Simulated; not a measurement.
**LaNi2Si2 in the ThCr2Si2-type structure**

Level of theory: DFT, PBE with spin–orbit coupling, two-component spinors; plane waves to 420 eV with PAW datasets, Γ-centred 10×10×10 mesh, 0.05 eV Gaussian smearing; PAW files: the program's generated set soft_2.

```xyz
5
Lattice="-2.0592 2.0592 4.8478 2.0592 -2.0592 4.8478 2.0592 2.0592 -4.8478" Properties=species:S:1:pos:R:3 pbc="T T T"
La    0.0000    0.0000    0.0000
Ni    0.0000    2.0592    2.4239
Ni    2.0592    0.0000    2.4239
Si    0.0000    0.0000    3.5583
Si    0.0000    0.0000    6.1374
```

The start was a prototype's sites filled with these elements; the Crystallography Open Database holds the compound in this structure.

Magnetic state: non-magnetic, site spin moments none.

Which orbitals carry the states at the Fermi level, and how many states are there?

Within 0.1 eV of it: Ni 3d 47 %, Si 3p 24 %, La 5d 23 % (shares among the projected shells). The Fermi level sits on a steep edge: the density of states is 5.9, 3.3 and 3.3 states/eV per cell at −0.1, 0 and +0.1 eV.

Density of states (tetrahedra, averaged over 0.3 eV; states/eV per cell of 5 atoms; energy in eV from the Fermi level; projections on Löwdin-orthogonalised atomic orbitals, summed over sites):

| E | total | Ni 3d | La 4f j=7/2 | Si 3p | La 4f j=5/2 | La 5d |
| --- | --- | --- | --- | --- | --- | --- |
| -6.70 | 0.9 | 0.1 | 0.0 | 0.1 | 0.0 | 0.1 |
| -6.40 | 0.1 | 0.0 | 0.0 | 0.0 | 0.0 | 0.0 |
| -6.10 | 0.0 | 0.0 | 0.0 | 0.0 | 0.0 | 0.0 |
| -5.80 | 0.0 | 0.0 | 0.0 | 0.0 | 0.0 | 0.0 |
| -5.50 | 0.0 | 0.0 | 0.0 | 0.0 | 0.0 | 0.0 |
| -5.20 | 0.0 | 0.0 | 0.0 | 0.0 | 0.0 | 0.0 |
| -4.90 | 1.2 | 0.2 | 0.0 | 0.6 | 0.0 | 0.2 |
| -4.60 | 2.9 | 0.5 | 0.0 | 1.4 | 0.0 | 0.3 |
| -4.30 | 2.4 | 0.5 | 0.0 | 1.1 | 0.0 | 0.2 |
| -4.00 | 2.5 | 0.8 | 0.0 | 1.1 | 0.0 | 0.2 |
| -3.70 | 1.6 | 0.5 | 0.0 | 0.6 | 0.0 | 0.1 |
| -3.40 | 2.9 | 1.4 | 0.0 | 1.1 | 0.0 | 0.2 |
| -3.10 | 7.3 | 3.9 | 0.0 | 2.4 | 0.0 | 0.6 |
| -2.80 | 7.1 | 4.2 | 0.0 | 2.0 | 0.0 | 0.4 |
| -2.50 | 11.0 | 8.0 | 0.0 | 1.9 | 0.0 | 0.6 |
| -2.20 | 5.7 | 4.7 | 0.0 | 0.5 | 0.0 | 0.2 |
| -1.90 | 12.6 | 10.9 | 0.0 | 0.6 | 0.0 | 0.5 |
| -1.60 | 13.0 | 11.7 | 0.0 | 0.5 | 0.0 | 0.3 |
| -1.30 | 3.0 | 2.3 | 0.0 | 0.4 | 0.0 | 0.2 |
| -1.00 | 3.8 | 1.9 | 0.0 | 0.8 | 0.0 | 0.6 |
| -0.70 | 2.4 | 1.3 | 0.0 | 0.5 | 0.0 | 0.3 |
| -0.40 | 6.3 | 3.6 | 0.0 | 1.2 | 0.0 | 0.9 |
| -0.10 | 4.8 | 2.3 | 0.0 | 1.1 | 0.0 | 1.0 |
| 0.20 | 2.7 | 1.1 | 0.1 | 0.6 | 0.0 | 0.7 |
| 0.50 | 2.1 | 0.7 | 0.1 | 0.5 | 0.1 | 0.6 |
| 0.80 | 1.8 | 0.5 | 0.1 | 0.5 | 0.1 | 0.5 |
| 1.10 | 1.2 | 0.3 | 0.1 | 0.3 | 0.1 | 0.3 |
| 1.40 | 1.2 | 0.2 | 0.1 | 0.3 | 0.1 | 0.3 |
| 1.70 | 2.0 | 0.3 | 0.3 | 0.4 | 0.3 | 0.5 |
| 2.00 | 3.3 | 0.4 | 0.5 | 0.5 | 0.6 | 0.8 |
| 2.30 | 4.3 | 0.3 | 0.9 | 0.4 | 1.6 | 0.6 |
| 2.60 | 10.0 | 0.3 | 2.4 | 0.4 | 5.5 | 0.7 |
| 2.90 | 16.0 | 0.2 | 7.4 | 0.2 | 6.8 | 0.8 |
| 3.20 | 12.4 | 0.3 | 8.6 | 0.3 | 2.0 | 1.0 |
| 3.50 | 5.6 | 0.3 | 2.2 | 0.4 | 0.8 | 1.0 |
| 3.80 | 4.6 | 0.3 | 1.3 | 0.7 | 0.5 | 1.1 |
| 4.10 | 3.7 | 0.2 | 0.7 | 0.6 | 0.3 | 1.2 |

With 55 valence electrons in the calculation's cell and no magnetic order, the Kramers pairs of bands, two electrons each, can't all be full or empty: band theory demands a metal. (Only strong correlation, outside this picture, could make a Mott insulator of it.)

The starting moments died out; a magnetic state reached from other starts isn't excluded.

The run behind this (5 atoms in its input, 3 SCF iterations) took 3.8 min on 4 threads of Intel Xeon Platinum 8259CL (Skylake/Cascade Lake), with a peak memory of 2.9 GiB. Command: `dft run input.yaml --threads 4 --pin off --max-ram 8192MiB --backend cpu --events-out ev --progress --plain --runs-dir out`. The host was shared, and the program was a development build.
